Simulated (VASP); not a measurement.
# InGaAs2 (Ima2) in VASP: further runs

One crystal, InGaAs2, is run at these levels: PBEsol; tasks: relaxation of cell and atoms.

Program: VASP 6.6.1. These are calculated values, not measurements. Logs are shortened: lines on timing, memory, paths and dates and some standing lists are left out, and cuts for length are marked.

### 1 Starting point

It takes space group Ima2 (No. 46, orthorhombic). The conventional cell has a = 8.266 Å, b = 8.266 Å, c = 11.690 Å, α = 90.00°, β = 90.00°, γ = 90.00°. In (site symmetry 2) has 4 As at 2.53 Å as nearest neighbours. Around In (site symmetry m) lie 4 As at 2.53 Å. Ga (site symmetry m) is surrounded by 4 As at 2.53 Å. Around Ga (site symmetry 2) lie 4 As at 2.53 Å. As (site symmetry 1) has 2 Ga at 2.53 Å and 2 In at 2.53 Å as nearest neighbours. As (site symmetry m) is surrounded by 3 Ga at 2.53 Å and 1 In at 2.53 Å. As (site symmetry m) is surrounded by 3 In at 2.53 Å and 1 Ga at 2.53 Å.

The cell was built by a generator and needn't be a form met in nature.

### 2 Relaxation of cell and atoms, PBEsol

INCAR reads:

```
SYSTEM = InGaAs2
  ALGO = Normal
  EDIFF = 1E-6
  EDIFFG = -0.01
  ENCUT = 600
  GGA = PS
  IBRION = 2
  ISIF = 3
  ISMEAR = 0
  KPAR = 4
  LASPH = .True.
  LCHARG = .False.
  LREAL = .False.
  LWAVE = .False.
  NELM = 80
  NSW = 90
  PREC = Accurate
  SIGMA = 0.03
```

KPOINTS reads:

```
k-points
0
Gamma
  6 6 6
  0 0 0
```

POSCAR reads:

```
InGaAs2
1.0
   -5.8448500000      5.8448500000      0.0000000000
   -5.8448500000      0.0000000000      5.8448500000
    0.0000000000      5.8448500000      5.8448500000
In Ga As
4 4 8
Direct
    0.0000000000      0.0000000000      0.0000000000
    0.5000000000      0.0000000000      0.0000000000
    0.0000000000      0.5000000000      0.0000000000
    0.5000000000      0.0000000000      0.5000000000
    0.0000000000      0.0000000000      0.5000000000
    0.5000000000      0.5000000000      0.0000000000
    0.0000000000      0.5000000000      0.5000000000
    0.5000000000      0.5000000000      0.5000000000
    0.8750000000      0.8750000000      0.3750000000
    0.3750000000      0.8750000000      0.3750000000
    0.8750000000      0.3750000000      0.3750000000
    0.8750000000      0.8750000000      0.8750000000
    0.3750000000      0.3750000000      0.3750000000
    0.3750000000      0.8750000000      0.8750000000
    0.8750000000      0.3750000000      0.8750000000
    0.3750000000      0.3750000000      0.8750000000
```

Potentials or basis: VASP PAW PBE potentials, release 64 (In_d, Ga_d, As).

Started as:

```sh
cat potpaw_PBE.64/In_d/POTCAR potpaw_PBE.64/Ga_d/POTCAR potpaw_PBE.64/As/POTCAR > POTCAR
mpirun -np 4 vasp_std > vasp.out
```

OUTCAR:

```text
SYSTEM = InGaAs2
   EDIFF = 1E-6
   EDIFFG = -0.01
   ENCUT = 600
   GGA = PS
   IBRION = 2
   ISIF = 3
   ISMEAR = 0
   LASPH = .True.
   LREAL = .False.
   NELM = 80
   NSW = 90
   PREC = Accurate

 ion  position               nearest neighbor table
   1  0.000  0.000  0.000-   9 2.53  12 2.53  14 2.53  15 2.53
   2  0.500  0.000  0.000-  10 2.53  12 2.53  14 2.53  16 2.53
   3  0.000  0.500  0.000-  11 2.53  12 2.53  15 2.53  16 2.53
   4  0.500  0.000  0.500-   9 2.53  10 2.53  13 2.53  14 2.53
   5  0.000  0.000  0.500-   9 2.53  10 2.53  11 2.53  12 2.53
   6  0.500  0.500  0.000-  13 2.53  14 2.53  15 2.53  16 2.53
[... 8 lines left out ...]
  15  0.875  0.375  0.875-   1 2.53   3 2.53   6 2.53   7 2.53
  16  0.375  0.375  0.875-   2 2.53   3 2.53   6 2.53   8 2.53

  LATTYP: Found a face centered cubic cell.
 ALAT       =    11.6897000000

  Lattice vectors:

 A1 = (  -5.8448500000,   5.8448500000,   0.0000000000)
 A2 = (  -5.8448500000,   0.0000000000,   5.8448500000)
 A3 = (   0.0000000000,   5.8448500000,   5.8448500000)

Analysis of symmetry for initial positions (statically):
=====================================================================
 Subroutine PRICEL returns:
 Original cell was already a primitive cell.

 Routine SETGRP: Setting up the symmetry group for a
 face centered cubic supercell.

 Subroutine GETGRP returns: Found  4 space group operations
 (whereof  2 operations were pure point group operations)
 out of a pool of 48 trial point group operations.

The static configuration has the point symmetry C_2 .
 The point group associated with its full space group is C_2v.

Analysis of symmetry for dynamics (positions and initial velocities):
=====================================================================
 Subroutine PRICEL returns:
 Original cell was already a primitive cell.

 Routine SETGRP: Setting up the symmetry group for a
 face centered cubic supercell.

 Subroutine GETGRP returns: Found  4 space group operations
 (whereof  2 operations were pure point group operations)
 out of a pool of 48 trial point group operations.

The dynamic configuration has the point symmetry C_2 .
 The point group associated with its full space group is C_2v.

 Subroutine INISYM returns: Found  4 space group operations
 (whereof  2 operations are pure point group operations),
 and found     1 'primitive' translations

----------------------------------------------------------------------------------------

                                     Primitive cell

  volume of cell :     399.3467

  direct lattice vectors                    reciprocal lattice vectors
[... 143 lines left out ...]
   IVDW    =     0    specifies the selected vdW correction
   LEPSILON=     F    determine dielectric tensor
   LRPA    =     F    only Hartree local field effects (RPA)
 conjugate gradient relaxation of ions
 non-spin polarized calculation
 Gauss-broadening in eV      SIGMA  =   0.03
  energy-cutoff  :      600.00
  volume of cell :      399.35
 maximum number of plane-waves:     13371
 NGX is ok and might be reduce to    70
   NGX = 33   NGY = 33   NGZ = 33

--------------------------------------- Ionic step        1  -------------------------------------------

 number of electron     144.0000014 magnetization

 Free energy of the ion-electron system (eV)
  ---------------------------------------------------
  ext. energy  EPLUGINS =         0.00000000
  ---------------------------------------------------
  free energy    TOTEN  =       -69.34094403 eV

  energy without entropy =      -69.34073080  energy(sigma->0) =      -69.34083742

 E-fermi :   4.2105     XC(G=0):  -9.5368

 val. band max:        4.2034251742   @ k =   0.0000   0.0000   0.0000
 cond. band min:       4.6852574030   @ k =   0.0000   0.0000   0.0000
 fundamental gap:      0.4818322287
 Fermi energy:         4.2105221189

 k-point     1 :       0.0000    0.0000    0.0000
  band No.  band energies     occupation
      1     -10.6084      2.00000
      2     -10.6066      2.00000
      3     -10.6041      2.00000
      4     -10.5800      2.00000
      5     -10.5735      2.00000
      6     -10.5667      2.00000
[... 2077 lines left out ...]
     83       7.3786      0.00000
     84       7.9137      0.00000

 [... further k-points ...]

 [bands above 84 left out]

------------------------ aborting loop because EDIFF is reached ----------------------------------------

  FORCE on cell =-STRESS in cart. coord.  units (eV):
  Direction    XX          YY          ZZ          XY          YZ          ZX
  --------------------------------------------------------------------------------------
  -------------------------------------------------------------------------------------
  Total        4.8460306      4.8460306      4.9184389     -0.0363110      0.0000000      0.0000000
  in kB       19.4422546     19.4422546     19.7327565     -0.1456798      0.0000000      0.0000000
  external PRESSURE =      19.5390886 kB  Pullay stress =       0.0000000 kB
[... 387 lines left out ...]
--------------------------------------- Ionic step        9  -------------------------------------------

 number of electron     144.0000030 magnetization

 Free energy of the ion-electron system (eV)
  ---------------------------------------------------
  ext. energy  EPLUGINS =         0.00000000
  ---------------------------------------------------
  free energy    TOTEN  =       -69.93709927 eV

  energy without entropy =      -69.93695963  energy(sigma->0) =      -69.93702945

 E-fermi :   4.0364     XC(G=0):  -9.4590

 val. band max:        4.0261984170   @ k =   0.0000   0.0000   0.0000
 cond. band min:       4.0466304675   @ k =   0.0000   0.0000   0.0000
 fundamental gap:      0.0204320505
 Fermi energy:         4.0364171401

 k-point     1 :       0.0000    0.0000    0.0000
  band No.  band energies     occupation
      1     -10.8529      2.00000
      2     -10.8527      2.00000
      3     -10.8504      2.00000
      4     -10.8396      2.00000
      5     -10.8191      2.00000
      6     -10.8057      2.00000
[... 2077 lines left out ...]
     83       7.0803      0.00000
     84       7.7083      0.00000

 [... further k-points ...]

 [bands above 84 left out]

------------------------ aborting loop because EDIFF is reached ----------------------------------------

  FORCE on cell =-STRESS in cart. coord.  units (eV):
  Direction    XX          YY          ZZ          XY          YZ          ZX
  --------------------------------------------------------------------------------------
  -------------------------------------------------------------------------------------
  Total        0.0409955      0.0409955      0.0029841      0.0938485      0.0000000      0.0000000
  in kB        0.1614601      0.1614601      0.0117526      0.3696205      0.0000000      0.0000000
  external PRESSURE =       0.1115576 kB  Pullay stress =       0.0000000 kB
[... 31 lines left out ...]
  FREE ENERGIE OF THE ION-ELECTRON SYSTEM (eV)
  ---------------------------------------------------
  free  energy   TOTEN  =       -69.9370992725 eV

  energy  without entropy=      -69.9369596339  energy(sigma->0) =      -69.93702945

 reached required accuracy - stopping structural energy minimisation
```

CONTCAR:

```text
InGaAs2
   1.00000000000000
    -5.8826570684960924    5.8826570684960924   -0.0000000000000000
    -5.8844931139563244   -0.0018360454602315    5.8739981616928620
     0.0018360454602315    5.8844931139563244    5.8739981616928620
  In              Ga              As
     4     4     8
Direct
     0.9992712307399679    0.0007287692600320    0.0007287692600320
     0.4992712307399680    0.0007287692600320    0.0007287692600320
     0.0000547175360173    0.4989056766794058    0.0009848882485597
     0.5000547175360172    0.0009848882485597    0.4989056766794058
     0.0001643508049913    0.9999532722625494    0.4997180261274678
     0.5001643508049912    0.4997180261274678    0.9999532722625494
[... 8 lines left out ...]
     0.8650759043464541    0.3848644297791711    0.8652502651006865
     0.3848094007736882    0.3848644297791711    0.8652502651006865

  0.00000000E+00  0.00000000E+00  0.00000000E+00
  0.00000000E+00  0.00000000E+00  0.00000000E+00
  0.00000000E+00  0.00000000E+00  0.00000000E+00
  0.00000000E+00  0.00000000E+00  0.00000000E+00
  0.00000000E+00  0.00000000E+00  0.00000000E+00
  0.00000000E+00  0.00000000E+00  0.00000000E+00
[... 8 lines left out ...]
  0.00000000E+00  0.00000000E+00  0.00000000E+00
  0.00000000E+00  0.00000000E+00  0.00000000E+00
```

Run time: 1.8 h. Hardware: 4 MPI ranks of Intel Xeon Platinum 8488C (Sapphire Rapids), shared host; peak memory 1.8 GiB.

Results:

| Item | Value |
| --- | --- |
| Free energy | -69.9371 eV |
| Relaxed volume | 25.43 Å³/atom |
| Relaxed cell | a = 8.319 Å, b = 8.315 Å, c = 8.315 Å, α = 60.08°, β = 59.98°, γ = 59.98° |
| Space group after relaxing (to 0.05 Å) | Ima2 (No. 46) |
| Energy gained by relaxing | 37.3 meV/atom |
| Ionic steps | 9 |
| Pressure after relaxing | 0.0 GPa |
| Largest force after relaxing | 0.010 eV/Å |
| Band gap on the k mesh | 0.02 eV, direct |

Forces on the atoms (eV/Å):
```
In   0.000  0.000 -0.010
In   0.000  0.000 -0.010
In  -0.003 -0.003 -0.001
In   0.003  0.003 -0.001
Ga  -0.003 -0.003  0.000
Ga   0.003  0.003  0.000
Ga   0.000  0.000 -0.005
Ga   0.000  0.000 -0.005
As   0.008  0.003  0.005
As   0.003  0.008  0.005
As   0.002  0.002  0.006
As   0.001  0.001  0.001
As  -0.002 -0.002  0.006
As  -0.001 -0.001  0.001
As  -0.008 -0.003  0.005
As  -0.003 -0.008  0.005
```

Step by step:
```tsv
step	energy change (eV)	largest force (eV/Å)	pressure (GPa)	volume (Å³)
1	0.0000	1.3897	1.95	399.35
2	-0.4659	0.5102	-1.26	417.20
3	-0.4713	0.4328	-1.56	419.33
4	-0.5916	0.1120	-0.14	407.98
5	-0.5928	0.1122	0.05	406.70
6	-0.5928	0.1146	0.02	406.95
7	-0.5954	0.0463	-0.02	407.03
8	-0.5959	0.0346	-0.03	407.09
9	-0.5962	0.0100	0.01	406.80
```

Final structure:
```xyz
16
Lattice="-5.8827 5.8827 0.0000 -5.8845 -0.0018 5.8740 0.0018 5.8845 5.8740" Properties=species:S:1:pos:R:3 pbc="T T T"
In   -5.8827    5.8827    0.0086
In   -2.9413    2.9413    0.0086
In   -2.9361    0.0052    2.9364
In   -2.9465    5.8775    2.9364
Ga   -5.8843    2.9397    8.8091
Ga   -5.8810    8.8256    8.8091
Ga   -8.8240    8.8240    5.8756
Ga   -5.8827    5.8827    5.8756
As  -10.2959    7.4682    7.3432
As   -7.2385    4.4108    7.3432
As   -7.2988    7.4079    4.4588
As  -10.3560   10.2333   10.2172
As   -4.4665    4.3574    4.4588
As   -7.2920    7.4147   10.2172
As   -7.3521   10.1798    7.3432
As   -4.5268    7.3546    7.3432
```

Levels at points of the mesh, in eV from the valence-band top:
| k point | band 69 | band 70 | band 71 | band 72 | band 73 | band 74 | band 75 | band 76 |
| --- | --- | --- | --- | --- | --- | --- | --- | --- |
| (0.00, 0.00, 0.00) | -0.84 | -0.25 | -0.07 | 0.00 | 0.02 | 0.58 | 0.78 | 0.88 |
| (0.50, 0.00, 0.00) | -0.65 | -0.65 | -0.56 | -0.56 | 1.10 | 1.10 | 2.02 | 2.02 |
| (0.00, 0.50, 0.00) | -0.75 | -0.75 | -0.47 | -0.46 | 0.83 | 1.40 | 1.90 | 1.92 |
| (0.50, 0.50, 0.00) | -1.30 | -1.16 | -1.02 | -0.86 | 1.84 | 1.89 | 2.32 | 2.35 |
| (0.00, 0.50, 0.50) | -1.22 | -1.13 | -1.13 | -0.89 | 1.83 | 2.02 | 2.50 | 2.51 |

Caveat: the PAW data sets were made with another functional, which shifts forces and pressure a little; spin-orbit coupling is left out, which moves the levels of the heavy elements. Expect the measured gap to be larger: semilocal functionals such as PBEsol lack the derivative discontinuity.

### 3 Relaxation of cell and atoms, PBEsol

This run uses another cell than the first one, of 25.43 Å³/atom, 1.019 times its volume.

Changes to INCAR since step 2:

```diff
@@ -2,4 +2,4 @@
   ALGO = Normal
-  EDIFF = 1E-6
-  EDIFFG = -0.01
+  EDIFF = 1E-7
+  EDIFFG = -0.005
   ENCUT = 600
```

KPOINTS is that of step 2.

POSCAR reads:

```
InGaAs2                                 
1.0
   -5.8826570685      5.8826570685     -0.0000000000
   -5.8844931140     -0.0018360455      5.8739981617
    0.0018360455      5.8844931140      5.8739981617
  In              Ga              As            
     4     4     8
Direct
     0.9992712307399679    0.0007287692600320    0.0007287692600320
     0.4992712307399680    0.0007287692600320    0.0007287692600320
     0.0000547175360173    0.4989056766794058    0.0009848882485597
     0.5000547175360172    0.0009848882485597    0.4989056766794058
     0.0001643508049913    0.9999532722625494    0.4997180261274678
     0.5001643508049912    0.4997180261274678    0.9999532722625494
     0.9998600301321281    0.5001399698678719    0.5001399698678719
     0.4998600301321283    0.5001399698678719    0.5001399698678719
     0.8848094007736882    0.8652502651006865    0.3848644297791711
     0.3650759043464543    0.8652502651006865    0.3848644297791711
     0.8704654160751096    0.3702670529144494    0.3888021149353314
     0.8802989495916432    0.8801269922860430    0.8592751085306710
     0.3704654160751096    0.3888021149353314    0.3702670529144494
     0.3802989495916431    0.8592751085306710    0.8801269922860430
     0.8650759043464541    0.3848644297791711    0.8652502651006865
     0.3848094007736882    0.3848644297791711    0.8652502651006865
```

Potentials or basis: VASP PAW PBE potentials, release 64 (In_d, Ga_d, As).

Started as:

```sh
cat potpaw_PBE.64/In_d/POTCAR potpaw_PBE.64/Ga_d/POTCAR potpaw_PBE.64/As/POTCAR > POTCAR
mpirun -np 4 vasp_std > vasp.out
```

Run time: 43 min. Hardware: 4 MPI ranks of Intel Xeon Platinum 8488C (Sapphire Rapids), shared host; peak memory 1.8 GiB.

Results (log left out):

```
Free energy                            : -69.9380 eV
Relaxed volume                         : 25.43 Å³/atom
Relaxed cell                           : a = 8.318 Å, b = 8.315 Å, c = 8.315 Å, α = 60.10°, β = 59.99°, γ = 59.99°
Space group after relaxing (to 0.05 Å) : Ima2 (No. 46)
Energy gained by relaxing              : 0.0 meV/atom
Ionic steps                            : 4
Pressure after relaxing                : 0.0 GPa
Largest force after relaxing           : 0.003 eV/Å
Band gap on the k mesh                 : 0.02 eV, direct
```

Forces on the atoms (eV/Å):
```
In   0.000  0.000  0.002
In   0.000  0.000  0.002
In   0.000  0.000  0.003
In   0.000  0.000  0.003
Ga   0.000  0.000  0.000
Ga   0.000  0.000  0.000
Ga   0.000  0.000  0.000
Ga   0.000  0.000  0.000
As   0.001  0.000 -0.001
As   0.000  0.001 -0.001
As   0.000  0.000 -0.001
As  -0.001 -0.001 -0.002
As   0.000  0.000 -0.001
As   0.001  0.001 -0.002
As  -0.001  0.000 -0.001
As   0.000 -0.001 -0.001
```

Final structure:
```yaml
crystal:
  lattice:
    - [-5.88176, 5.88176, 0.00000]
    - [-5.88521, -0.00345, 5.87365]
    - [0.00345, 5.88521, 5.87365]
  atoms:
    - { symbol: In, position: [0.99930, 0.00070, 0.00070] }
    - { symbol: In, position: [0.49930, 0.00070, 0.00070] }
    - { symbol: In, position: [0.00003, 0.49896, 0.00097] }
    - { symbol: In, position: [0.50003, 0.00097, 0.49896] }
    - { symbol: Ga, position: [0.00015, 0.00000, 0.49969] }
    - { symbol: Ga, position: [0.50015, 0.49969, 0.00000] }
    - { symbol: Ga, position: [0.99988, 0.50012, 0.50012] }
    - { symbol: Ga, position: [0.49988, 0.50012, 0.50012] }
    - { symbol: As, position: [0.88477, 0.86520, 0.38493] }
    - { symbol: As, position: [0.36510, 0.86520, 0.38493] }
    - { symbol: As, position: [0.87044, 0.37027, 0.38884] }
    - { symbol: As, position: [0.88031, 0.88010, 0.85927] }
    - { symbol: As, position: [0.37044, 0.38884, 0.37027] }
    - { symbol: As, position: [0.38031, 0.85927, 0.88010] }
    - { symbol: As, position: [0.86510, 0.38493, 0.86520] }
    - { symbol: As, position: [0.38477, 0.38493, 0.86520] }
```

Levels at points of the mesh, in eV from the valence-band top:
```csv
k point,band 69,band 70,band 71,band 72,band 73,band 74,band 75,band 76
"(0.00, 0.00, 0.00)",-0.84,-0.25,-0.08,0.00,0.02,0.58,0.78,0.88
"(0.50, 0.00, 0.00)",-0.65,-0.65,-0.56,-0.56,1.09,1.09,2.01,2.01
"(0.00, 0.50, 0.00)",-0.75,-0.75,-0.47,-0.46,0.83,1.40,1.90,1.92
"(0.50, 0.50, 0.00)",-1.30,-1.16,-1.02,-0.86,1.84,1.89,2.32,2.35
"(0.00, 0.50, 0.50)",-1.22,-1.13,-1.13,-0.89,1.83,2.02,2.50,2.51
```

Caveat: the PAW data sets were made with another functional, which shifts forces and pressure a little; spin-orbit coupling is left out, which moves the levels of the heavy elements.
